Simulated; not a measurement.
**CsZnCl₂: start and end of a relaxation**

The cell of CsZnCl₂ is invented: Cs between sheets of the MgCl2 type, stage 1 (P3m1, No. 156) (host ZnCl2; sites filled 1 of 1). A sheet's type names the database crystal that the layer was cut from. Lengths were set from tabulated atomic sizes, so they are only a guess.

start:

Space group P3m1 (No. 156). a = 3.356 Å, b = 3.356 Å, c = 7.969 Å, α = 90.00°, β = 90.00°, γ = 120.00°
```json
{"atom": "Cs", "site": "1b", "symmetry": "3m.", "x": "0.3333", "y": "0.6667", "z": "0.7009"}
{"atom": "Zn", "site": "1a", "symmetry": "3m.", "x": "0.0000", "y": "0.0000", "z": "0.1577"}
{"atom": "Cl", "site": "1c", "symmetry": "3m.", "x": "0.6667", "y": "0.3333", "z": "0.0000"}
{"atom": "Cl", "site": "1b", "symmetry": "3m.", "x": "0.3333", "y": "0.6667", "z": "0.3154"}
```

The calculation used DFT PBE, scalar-relativistic, plane waves, PAW. Cutoff 420 eV, Gaussian smearing, Γ-centred meshes. Cell and atoms relax first on a coarse mesh and then on a finer one. In between, the cell is made exact in the group found at 0.06 Å. In metals the finer mesh still leaves noise of several meV/atom or more. The steps can't lower the symmetry of their start. No spin polarisation.

end:

Space group P3m1 (No. 156). a = 4.674 Å, b = 4.674 Å, c = 7.850 Å, α = 90.00°, β = 90.00°, γ = 120.00°
```json
{"atom": "Cs", "site": "1b", "symmetry": "3m.", "x": "0.3333", "y": "0.6667", "z": "0.7250"}
{"atom": "Zn", "site": "1a", "symmetry": "3m.", "x": "0.0000", "y": "0.0000", "z": "0.2113"}
{"atom": "Cl", "site": "1c", "symmetry": "3m.", "x": "0.6667", "y": "0.3333", "z": "0.9522"}
{"atom": "Cl", "site": "1b", "symmetry": "3m.", "x": "0.3333", "y": "0.6667", "z": "0.2854"}
```

The symmetry stays P3m1 (No. 156). The volume per atom grows by 91.0 %, from 19.4 to 37.1 Å³. The shortest distance goes from 2.31 Å (Zn–Cl) to 2.76 Å (Zn–Cl). The ratio c/a of the conventional cell changes by a factor of 0.71. The energy falls by about 0.82 eV/atom (the start's value is from the coarse mesh).

For CsZnCl₂, the volume per atom is 37.1 Å³ and the density is 3.0 g/cm³. The energy over the elements is −0.96 eV/atom and the gap on the 12×12×6 mesh of the 4-atom cell is 0 eV (a metal).

Formation energies are uncorrected and refer to the elements' standard structures at the same level (Cl₂ as a molecule). It lies below the elements, which doesn't yet make it stable against other compounds or structures.

The last run used Gaussian smearing of 0.10 eV. Weakly bound directions are ill-defined at this level, which has no dispersion term. An odd number of electrons in the primitive cell allows no gap without spin; a larger cell or a magnetic state could open one. The cell is a metal run without spin; a magnetic state may lie lower. A structure relaxed within its symmetry needn't be a true minimum. In all, the 3 runs took 3.8 min on 1 thread of Arm Neoverse V1, on a shared host.
